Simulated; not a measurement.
A run on ZrTi₃O₈ on the sites of tetragonal HfO2 (relaxed group Pmm2) left the output below. The starting cell was estimated from covalent radii.

Starting structure:
```xyz
12
Lattice="3.4489 0.0000 0.0000 0.0000 6.8977 0.0000 0.0000 0.0000 5.0132" Properties=species:S:1:pos:R:3 pbc="T T T"
Zr    1.7244    0.0000    2.5066
Ti    0.0000    5.1733    0.0000
O     1.7244    5.1733    1.5180
O     0.0000    0.0000    0.9886
O     0.0000    0.0000    3.4952
O     1.7244    5.1733    4.0245
Ti    1.7244    3.4489    2.5066
Ti    0.0000    1.7244    0.0000
O     1.7244    1.7244    1.5180
O     0.0000    3.4489    0.9886
O     0.0000    3.4489    3.4952
O     1.7244    1.7244    4.0245
```

The log, with set-up remarks and timings taken out:
```
Functional definition: PBE
Crystal: 12 atoms, lattice volume = 119.259 Å³
Basis set: ecut = 420 eV, 2341 PW (Γ)
Bands: 60, of which v1, the nominal top of the filled ones, is band 48 counted from 1 (47 counted from 0)
Symmetry: 4 space group operations
Space group: Pmm2 (ITA 25)
k-points: 48 of 144 (time reversal used)
preconditioner: auto → Resta (q_TF=auto, 2.631 Å⁻¹)  ε∞=7.4  [insulator: Δε(μ)=2.116 eV  σ=0.020 eV  ℏωp=28.4 eV]
relax step 1: F+E_penalty+E_count = -16237.74240023 eV  max|allowed force component| = 2.215e0 eV/Å  Δτ_max = 0.0000 Å  P = +4.476 GPa  Ω = 119.259 Å³
relax step 2: F+E_penalty+E_count = -16238.20323404 eV  max|allowed force component| = 1.002e0 eV/Å  Δτ_max = 0.0942 Å  P = -1.678 GPa  Ω = 122.062 Å³
relax step 3: F+E_penalty+E_count = -16238.45164832 eV  max|allowed force component| = 7.003e-1 eV/Å  Δτ_max = 0.1058 Å  P = +1.068 GPa  Ω = 122.309 Å³
relax step 4: F+E_penalty+E_count = -16238.61278153 eV  max|allowed force component| = 4.040e-1 eV/Å  Δτ_max = 0.1950 Å  P = -0.012 GPa  Ω = 126.310 Å³
relax step 5: F+E_penalty+E_count = -16238.64267737 eV  max|allowed force component| = 2.645e-1 eV/Å  Δτ_max = 0.0609 Å  P = -0.267 GPa  Ω = 126.814 Å³
relax step 6: F+E_penalty+E_count = -16238.66885231 eV  max|allowed force component| = 3.060e-1 eV/Å  Δτ_max = 0.0359 Å  P = +0.154 GPa  Ω = 126.998 Å³
relax step 7: F+E_penalty+E_count = -16238.69500966 eV  max|allowed force component| = 9.586e-1 eV/Å  Δτ_max = 0.1137 Å  P = +1.757 GPa  Ω = 127.218 Å³
[…]
relax step 38: F+E_penalty+E_count = -16239.18878400 eV  max|allowed force component| = 2.687e-3 eV/Å  Δτ_max = 0.0000 Å  P = +0.023 GPa  Ω = 150.621 Å³  (SCF on a basis re-selected at this cell)
relax step 39: F+E_penalty+E_count = -16239.18657627 eV  max|allowed force component| = 3.121e-3 eV/Å  Δτ_max = 0.0076 Å  P = +0.006 GPa  Ω = 151.237 Å³
relax step 40: F+E_penalty+E_count = -16239.18541652 eV  max|allowed force component| = 9.965e-4 eV/Å  Δτ_max = 0.0035 Å  P = +0.003 GPa  Ω = 151.520 Å³
relax step 41: F+E_penalty+E_count = -16239.18940075 eV  max|allowed force component| = 9.466e-4 eV/Å  Δτ_max = 0.0000 Å  P = +0.013 GPa  Ω = 151.520 Å³  (SCF on a basis re-selected at this cell)
relax step 42: F+E_penalty+E_count = -16239.18779491 eV  max|allowed force component| = 3.674e-3 eV/Å  Δτ_max = 0.0048 Å  P = -0.002 GPa  Ω = 151.933 Å³
relax step 43: F+E_penalty+E_count = -16239.18953875 eV  max|allowed force component| = 3.672e-3 eV/Å  Δτ_max = 0.0000 Å  P = +0.001 GPa  Ω = 151.933 Å³  (SCF on a basis re-selected at this cell)
SCF converged after 7 iterations
Free energy (F): -16239.189539 eV
Fermi energy:    7.929321 eV
--- Forces (eV/Å), atoms counted from 1 ---
  atom   1  Zr      0.00000      0.00000      0.00074
  atom   2  Ti      0.00000    -0.00367    -0.00160
  atom   3  O       0.00000    -0.00004      0.00054
  atom   4  O       0.00000      0.00000    -0.00007
  atom   5  O       0.00000      0.00000      0.00277
  atom   6  O       0.00000      0.00020    -0.00053
  atom   7  Ti      0.00000      0.00000      0.00178
  atom   8  Ti      0.00000      0.00367    -0.00160
  atom   9  O       0.00000      0.00004      0.00054
  atom  10  O       0.00000      0.00000    -0.00150
  atom  11  O       0.00000      0.00000    -0.00051
  atom  12  O       0.00000    -0.00020    -0.00053
--- Stress (GPa, compression-positive) ---
       -0.012119       0.000000       0.000000
        0.000000       0.004499       0.000000
        0.000000       0.000000       0.011719
  P = ⅓ Tr σ = 0.0014 GPa (0.014 kbar)
--- Relaxed structure (36 steps of the walk, 35 accepted, 7 SCFs on fresh bases) ---
  F+E_penalty+E_count = -16239.18953875 eV   max|allowed force component| = 3.672e-3 eV/Å
  cell:  # Å, volume = 151.9329 Å³
    - [3.799238, 0.000000, 0.000000]
    - [0.000000, 6.222760, 0.000000]
    - [0.000000, 0.000000, 6.426465]
  atoms:
    - { symbol: Zr, position: [0.500000, 0.000000, 0.564355] }
    - { symbol: Ti, position: [0.000000, 0.747364, -0.071887] }
    - { symbol: O, position: [0.500000, 0.727556, 0.406025] }
    - { symbol: O, position: [0.000000, 0.000000, 0.082079] }
    - { symbol: O, position: [0.000000, 0.000000, 0.679310] }
    - { symbol: O, position: [0.500000, 0.748558, 0.834152] }
    - { symbol: Ti, position: [0.500000, 0.500000, 0.578936] }
    - { symbol: Ti, position: [0.000000, 0.252636, -0.071887] }
    - { symbol: O, position: [0.500000, 0.272444, 0.406025] }
    - { symbol: O, position: [0.000000, 0.500000, 0.081817] }
    - { symbol: O, position: [0.000000, 0.500000, 0.676921] }
    - { symbol: O, position: [0.500000, 0.251442, 0.834152] }
```

Q: Which of these blocks stood in the input: relax, gw, phonons, dielectric, magnetization (spin_orbit)?

A: relax. The relax steps with a changing cell volume need the relax block with cell.

Q: Which k mesh was typed?

A: 6×4×6, Γ-centred. The answer isn't unique; the calculation gave this one.

Q: How were the bands filled?

A: With smearing of width σ = 0.02 eV (Fermi-Dirac in this run).

Q: It ran on 1 × NVIDIA H100 80GB HBM3 with 2 threads of AMD EPYC 7R13 Processor (Zen 3) (shared host), load about 1.4 per core. About how long did it take, and how much host memory at the peak?

A: About 79 s, with a peak of 1.3 GiB.

All values are calculated for a non-magnetic cell, which may be hypothetical.
